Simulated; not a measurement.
# Sc-45 NMR of the central transition in Sc2Si2O7

Cell: an entry of the Crystallography Open Database (COD), ions relaxed with PBE at fixed cell.

```cif
data_Sc2Si2O7
_symmetry_space_group_name_H-M 'C2/m'
_symmetry_Int_Tables_number 12
_cell_length_a 6.5030
_cell_length_b 8.4980
_cell_length_c 4.6820
_cell_angle_alpha 90.000
_cell_angle_beta 102.770
_cell_angle_gamma 90.000
loop_
_atom_site_label
_atom_site_type_symbol
_atom_site_symmetry_multiplicity
_atom_site_Wyckoff_symbol
_atom_site_fract_x
_atom_site_fract_y
_atom_site_fract_z
Sc Sc 4 g 0.5000 0.8091 0.0000
Si Si 4 i 0.2254 0.0000 0.4078
O5 O 8 j 0.2366 0.1591 0.2137
O9 O 2 c 0.0000 0.0000 0.5000
O10 O 4 i 0.3960 0.0000 0.7221
```

One atom of each set is listed; the run and its k-mesh use a cell of 11 atoms with edges of 5.35, 5.35, 4.68 Å.

Method: Kohn–Sham DFT, r2SCAN, plane waves and PAW, scalar-relativistic, 500 eV cutoff, Γ-centred 4×4×5 k-points, Fermi–Dirac smearing 0.02 eV.

Sc-45 has I = 7/2 and Q = -220.0 mb (Pyykkö 2018); at 7.05 T its Larmor frequency is ν₀ = 73.0 MHz. Only the quadrupole interaction is simulated: positions count from each site's isotropic chemical shift, and J coupling is left out, as are shift anisotropy and dipolar coupling, which fast spinning averages.

Simulated pattern of one Sc site (fast magic-angle spinning, Gaussian broadening 1 kHz):

(offset (kHz), height): (-41.41, 0), (-40.04, 1), (-38.66, 7), (-37.29, 8), (-35.91, 9), (-34.54, 9), (-33.17, 9), (-31.79, 17), (-30.42, 27), (-29.04, 29), (-27.67, 31), (-26.29, 33), (-24.92, 37), (-23.54, 43), (-22.17, 72), (-20.80, 100), (-19.42, 74), (-18.05, 68), (-16.67, 67), (-15.30, 70), (-13.92, 80), (-12.55, 94), (-11.17, 71), (-9.80, 60), (-8.42, 53), (-7.05, 49), (-5.68, 45), (-4.30, 42), (-2.93, 39), (-1.55, 28), (-0.18, 2), (1.20, 0)

(1) Which |C_Q| and η does the pattern imply?

Results:

(1) The pattern spans 38.3 kHz before broadening and its centre of gravity is at -16.5 kHz, which fixes P_Q; the places of the horns and steps fix η. That gives P_Q = 21.7 MHz, |C_Q| = 20.8 MHz and η = 0.54. The sign of C_Q can't be read from the pattern.

The largest force is 0.4 eV/Å, so the atoms aren't at the calculated equilibrium and relaxing them would move these values.

The run behind this (11 atoms in its input) needed 12 s of wall time on one thread of AMD EPYC 9R45 (Zen 5). The command was `dft run input.yaml --threads 1 --pin off --max-ram 2560MiB --backend cpu --events-out ev --progress --plain --runs-dir out`. The host was shared with other jobs. The program was a development build.
